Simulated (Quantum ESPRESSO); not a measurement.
AlCl: dielectric tensor and Born charges under several settings

```
CELL_PARAMETERS angstrom
0.00000 2.84863 2.84863
2.84863 0.00000 2.84863
2.84863 2.84863 0.00000
ATOMIC_POSITIONS crystal
Al 0.50000 0.50000 0.50000
Cl 0.00000 0.00000 0.00000
```

The cell was built by a generator and needn't be a form met in nature.

All runs used Quantum ESPRESSO 7.5; potentials GBRV 1.5 PBEsol; given cell; no spin polarisation; cutoff 612 eV; occupations smeared at first, fixed for the response.

```csv
level,k mesh (s: shifted),pressure (GPa),ε∞ (diagonal),Born charge of atom 1 (e),sum of the Born charges (e)
PBEsol,4 × 4 × 4s,3.2,13.30,2.75,0.41
PBEsol,6 × 6 × 6s,?,?,?,?
PBEsol,8 × 8 × 8s,3.3,29.40,2.84,0.06
```

What stands in the row left open?

Pressure 3.2 GPa; ε∞ 31.40; Born charge of atom 1 2.91 e; sum of the Born charges 0.10 e.

Caveats: the cell is more than 3 GPa from zero pressure, which shifts response properties.

For the row left open. Caveat: the mesh is thin for the dielectric tensor, Born charges and intensities, which usually come out too large; the cell is more than 3 GPa from zero pressure, which shifts response properties; the Born charges break their sum rule by 0.10 e, a sign of too thin a mesh.

Timing: 3 timed runs behind this (inputs of 2 atoms) took 32 s to 2 min of wall time each, on one thread of Intel Xeon Platinum 8488C (Sapphire Rapids). The hosts were shared, so the times are rough.
